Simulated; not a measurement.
An input:

```yaml
crystal:
  lattice:
    - [5.3994661446, 0.0, 0.0]
    - [0.0, 5.3994661446, 0.0]
    - [0.0, 0.0, 5.3994661446]
  atoms:
    - { symbol: As, position: [0.0, 1.0, 1.0] }
    - { symbol: As, position: [0.5, 0.5, 0.5] }
    - { symbol: As, position: [0.25, 0.0, 0.5] }
    - { symbol: As, position: [0.75, 0.0, 0.5] }
    - { symbol: As, position: [0.5, 0.25, 1.0] }
    - { symbol: As, position: [0.5, 0.75, 1.0] }
    - { symbol: As, position: [1.0, 0.5, 0.25] }
    - { symbol: As, position: [1.0, 0.5, 0.75] }
hamiltonian:
  xc: pbe
  pseudopotentials:
    kind: paw
    paw:
      As: "pseudopotentials/As.paw"
basis:
  ecutwfc: 420
  fft_grid_basis: typed
kpoints:
  mp_grid: { grid: [6, 6, 6], shift: [0, 0, 0] }
magnetization:
  spin_polarized: false
scf:
  occupations: { method: fermi_dirac, width: 0.1 }
```

Terminal output

```
Engine: dft, x86_64-unknown-linux-gnu
Pseudopotentials: kind: paw
Pseudopotential: As, paw, valence charge 15, recommended cutoff 420 eV (normal) 
Functional definition: PBE
  parameter kappa = 0.804
  parameter beta = 0.06672455060314922
  exchange = pbe_x(kappa = kappa, mu = beta*pi^2/3)
  correlation = pbe_c(beta = beta)
Crystal: 8 atoms, lattice volume = 157.417 Å³
Basis set: ecut = 420 eV, 3071 PW (Γ)
Bands: 68, of which v1, the nominal top of the filled ones, is band 60 counted from 1 (59 counted from 0)
Symmetry: 48 space group operations
Space group: Pm-3n (ITA 223), of the structure as read, at distance tolerance 5.4e-5 Å
k-points: 20 of 216
Non-local potential: As, projectors of the file, l = 0: 2, l = 1: 2, l = 2: 3, l = 3: 1
PAW form: soft (Blöchl's): semilocal exchange-correlation on the pseudo side does not see the compensation charge
PAW one-centre angular grid: As, 590 points (default); XC on 64 Gauss nodes
Initial density: superposition of atomic densities (neutral atoms: chi_scale 0, normalization atom), corrected by the library's trained network
Initial wavefunctions: pseudopotential atomic-orbital guess
Functional: x = pbe(κ = 0.804, μ = 0.2195149727645171), c = pbe(β = 0.06672455060314922)
SCF iter   1: F=—  HF=-38844.380994 eV  |F-HF|=—  |Δ(HF+E_count)|=         —  Δρ=1.93e-3  dr2=5.67e-3  ethr=1.77e-3  ⟨swp⟩=5.3  Hψ=4569  notcnv=0
SCF iter   2: F=—  HF=-38844.379405 eV  |F-HF|=—  |Δ(HF+E_count)|=   1.59e-3  Δρ=1.14e-3  dr2=1.85e-3  ethr=4.72e-6  ⟨swp⟩=1.8  Hψ=1645  notcnv=0
SCF iter   3: F=—  HF=-38844.379640 eV  |F-HF|=—  |Δ(HF+E_count)|=   2.35e-4  Δρ=1.96e-4  dr2=5.24e-5  ethr=1.54e-6  ⟨swp⟩=2.0  Hψ=2565  notcnv=0
SCF iter   4: F=—  HF=-38844.379595 eV  |F-HF|=—  |Δ(HF+E_count)|=   4.56e-5  Δρ=8.90e-5  dr2=8.65e-6  ethr=4.37e-8  ⟨swp⟩=2.0  Hψ=2582  notcnv=0
SCF iter   5: F=—  HF=-38844.379597 eV  |F-HF|=—  |Δ(HF+E_count)|=   2.65e-6  Δρ=1.49e-5  dr2=2.65e-7  ethr=7.21e-9  ⟨swp⟩=3.0  Hψ=2868  notcnv=0
SCF iter   6: F=-38844.379597 eV  HF=-38844.379597 eV  |F-HF|=8.19e-8  |Δ(HF+E_count)|=   1.37e-7  Δρ=6.46e-6  dr2=6.27e-8  ethr=8.33e-11  ⟨swp⟩=3.2  Hψ=3843  notcnv=0
SCF 1 converged in 6 iterations: F = -38844.379597 eV  dr2 = 6.27e-8
SCF converged after 6 iterations
Free energy (F): -38844.379597 eV
Harris-Foulkes:  -38844.379597 eV  (|F-HF|=8.19e-8)
Internal energy: -38844.195689 eV  (E = F + TS)
E sigma→0 (E₀):  -38844.287643 eV
Entropy (-TS):   -0.183908 eV (-22.988 meV/atom)
Fermi energy:    12.010027 eV
--- Per-component energies (eV) ---
  E_band       = -1708.379551
  E_kinetic    = 812.852388
  E_local      = -11909.302459  (includes V_loc(G=0)·N_el)
  E_nonlocal   = -5368.648294
  E_hartree    = 6758.585570
  E_xc         = -632.367381
  E_vxc        = -631.597334  (∫ρ·V_xc dr)
  E_paw        = -14672.003250  (= ΣΔE_a)
  E_vpaw       = 1871.156530  (= ΣTr[D̂ρ^β])
  E_aug_tail   = 0.000050  (compensation charges beyond the density's cutoff)
  E_ewald      = -13833.312313
  E_smearing   = -0.183908  (= −TS)
  E_closure    = -0.000000  (closes the sum)
  Σ components = -38844.379597   (vs F -38844.379597, Δ=0.00e0)
```

Time and hardware: the run behind this (8 atoms in its input) took 8.1 s on 2 threads (processor not recorded). The program was a development build.
